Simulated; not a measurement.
The calculation used an electronic-structure code, DFT PBE, scalar-relativistic, plane waves, PAW. Settings: cutoff 420 eV, Γ-centred meshes spaced at most about 0.3 Å⁻¹, and about 0.25 Å⁻¹ or finer for metals (2π included), Gaussian smearing. No spin polarisation.

These are static total energies at zero pressure.

Two relaxed structures of LuTa2:

A.

```cif
data_structure
_symmetry_space_group_name_H-M 'P4/nmm:1'
_symmetry_Int_Tables_number 129
_cell_length_a 3.7087
_cell_length_b 3.7087
_cell_length_c 10.2458
_cell_angle_alpha 90.000
_cell_angle_beta 90.000
_cell_angle_gamma 90.000
_cell_volume 140.92
loop_
_atom_site_label
_atom_site_type_symbol
_atom_site_symmetry_multiplicity
_atom_site_Wyckoff_symbol
_atom_site_fract_x
_atom_site_fract_y
_atom_site_fract_z
_atom_site_occupancy
Lu1 Lu 2 c 0.00000 0.50000 0.74488 1
Ta1 Ta 2 a 0.00000 0.00000 0.00000 1
Ta2 Ta 2 c 0.00000 0.50000 0.44735 1
```

B.

```cif
data_structure
_symmetry_space_group_name_H-M 'P6/mmm'
_symmetry_Int_Tables_number 191
_cell_length_a 5.1179
_cell_length_b 5.1179
_cell_length_c 2.8664
_cell_angle_alpha 90.000
_cell_angle_beta 90.000
_cell_angle_gamma 120.000
_cell_volume 65.02
loop_
_atom_site_label
_atom_site_type_symbol
_atom_site_symmetry_multiplicity
_atom_site_Wyckoff_symbol
_atom_site_fract_x
_atom_site_fract_y
_atom_site_fract_z
_atom_site_occupancy
Lu1 Lu 1 a 0.00000 0.00000 0.00000 1
Ta1 Ta 2 c 0.33333 0.66667 0.00000 1
```

Question: Which form is favoured at zero pressure, and by what margin per atom?

Answer: A is lower, by 94 meV/atom. A has space group P4/nmm (No. 129), 23.5 Å³/atom and no gap on its mesh; B has space group P6/mmm (No. 191), 21.7 Å³/atom and no gap. Counting all near atoms (those within 1.25 times the shortest distance at each site; a plus sign parts nearer from farther groups; a slash parts the counts of unlike sites), A has Lu 9+4, Ta 4+4/9 and B has Lu 8, Ta 8. The lower one is the more open, so pressure narrows the difference. Even the lower one lies +0.66 eV/atom against the reference forms of the elements (uncorrected), so neither is stable at this level. Both come from invented guesses. The lowest form computed isn't among them: it has the cubic Laves (C15) type, space group Fd-3m (No. 227), 21.8 Å³/atom and lies 0.42 eV/atom below the best shown.

Spin–orbit coupling, which can matter for Ta, is left out. Cells relaxed within their symmetry can be saddle points. Some types were kept out of the candidates beforehand, so the set may lack a known form.
